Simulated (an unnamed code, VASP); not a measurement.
Sb: VASP beside the unnamed code

```
Sb
1.0
     2.03097    1.17258    4.86329
    -2.03097    1.17258    4.86329
     0.00000   -2.34516    4.86329
Sb
2
Direct
  0.05770 0.05770 0.05770
  0.94230 0.94230 0.94230
```

Alike in both runs: task single point; functional PBE; k mesh 6 × 6 × 6; occupations gaussian, width 0.1 eV; no spin polarisation.

|  | VASP | unnamed code |
| --- | --- | --- |
| version | VASP 6.6.1 | unnamed code |
| potentials or method | VASP PAW PBE potentials, release 64 (Sb) | scalar-relativistic, plane waves, PAW |
| plane-wave cutoff (eV) | 520 | 420 |
| valence electrons in the cell | 10 | 30 |

```csv
,VASP,unnamed code,unnamed code less VASP
gap on the k mesh at the Fermi level (eV),none,none,-
rms of the force components (eV/Å),39.725,43.441,+3.7163
```

Atom by atom the forces differ by 3.716 eV/Å (rms over components). A gap of «none» marks a metal or a gap that the smearing closes. With one functional, cell and mesh, what is left measures potentials, basis and numerics. The two sets of potentials don't hold the same shells in valence.

Caveats: forces of over 1 eV/Å show positions far from the minimum, so gaps and moduli don't describe the material at rest. Spin-orbit coupling is left out, which matters for the levels of Sb.
